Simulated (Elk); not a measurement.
Core-level binding energy of Ge in elemental Ge

```xyz
2
Lattice="0.0000 2.8860 2.8860 2.8860 0.0000 2.8860 2.8860 2.8860 0.0000" Properties=species:S:1:pos:R:3 pbc="T T T"
Ge    5.0505    5.0505    5.0505
Ge    0.7215    0.7215    0.7215
```

The cell is held at a set volume and isn't relaxed, so it needn't be at zero pressure.

All numbers are PBE results (scalar-relativistic) from Elk 11.2.3 (with local patches), with a Γ-centred 6×6×6 k mesh, Fermi–Dirac smearing of 0.027 eV, R·Kmax = 7, lmax = 8, sphere radii Ge 2.24 bohr, no spin polarisation. Methods: all-electron APW+lo with Dirac cores.

Elk's basis wasn't converged run by run.

Part or all of an electron is taken from a core state of atom 1 (Ge) and put into the lowest empty bands, so the cell stays neutral. The hole repeats at 4.1 Å and is shared by both spins, which makes its energy higher than that of a spin-polarised hole, most of all for deep s shells.

```json
{"hole": "0.50 in 2p3/2", "ground-state level below the Fermi level (eV)": "1182.97", "ΔE per electron (eV)": "1198.75", "level below the new Fermi level (eV)": "1214.46", "valence charge drawn into the sphere (e)": "?"}
{"hole": "1.00 in 2p3/2", "ground-state level below the Fermi level (eV)": "1182.97", "ΔE per electron (eV)": "1214.33", "level below the new Fermi level (eV)": "?", "valence charge drawn into the sphere (e)": "0.832"}
```

Problem. Give the missing entry: row "1.00 in 2p3/2", column "level below the new Fermi level (eV)".

Solution. 1245.37.

Problem. What belongs in the row "0.50 in 2p3/2", column "valence charge drawn into the sphere (e)"?

Solution. 0.394.

Problem. Which two entries should agree by Slater's transition-state argument, and do they?

Solution. The level at half a hole and the energy of the whole hole: 1214.46 against 1214.33 eV, a difference of 0.13 eV. The whole hole costs 31.4 eV more than the depth of the ground-state level.

Problem. Replace the atom by As (the equivalent core). How alike is the screening?

Solution. The sphere gains 0.896 e over the ground state, against 0.832 e of valence charge with the whole hole.

The d density of states in the atom's sphere (states/eV, from each run's Fermi level), which dipole absorption from the hole's shell reaches:

| E (eV) | ground state | whole hole | Z+1 |
| --- | --- | --- | --- |
| -1.0 | 0.008 | 0.002 | 0.002 |
| -0.5 | 0.003 | 0.011 | 0.009 |
| 0.0 | 0.001 | 0.032 | 0.028 |
| 0.5 | 0.002 | 0.032 | 0.030 |
| 1.0 | 0.013 | 0.028 | 0.026 |
| 1.5 | 0.035 | 0.040 | 0.036 |
| 2.0 | 0.035 | 0.064 | 0.056 |
| 2.5 | 0.029 | 0.065 | 0.063 |
| 3.0 | 0.035 | 0.060 | 0.054 |
| 3.5 | 0.051 | 0.059 | 0.058 |
| 4.0 | 0.049 | 0.051 | 0.049 |
| 4.5 | 0.049 | 0.059 | 0.052 |
| 5.0 | 0.040 | 0.075 | 0.077 |
| 5.5 | 0.036 | 0.029 | 0.034 |
| 6.0 | 0.056 | 0.021 | 0.015 |
| 6.5 | 0.063 | 0.063 | 0.049 |
| 7.0 | 0.028 | 0.097 | 0.088 |
| 7.5 | 0.033 | 0.099 | 0.096 |
| 8.0 | 0.057 | 0.088 | 0.084 |
| 8.5 | 0.088 | 0.085 | 0.082 |
| 9.0 | 0.091 | 0.101 | 0.092 |
| 9.5 | 0.074 | 0.116 | 0.110 |

Timing: 4 timed runs behind this (inputs of 2 atoms) took 8.3 to 14 s of wall time each, on one thread of Arm Neoverse V2. Launch command: `OMP_NUM_THREADS=1 elk`. The hosts were shared with other jobs, which can slow a run.
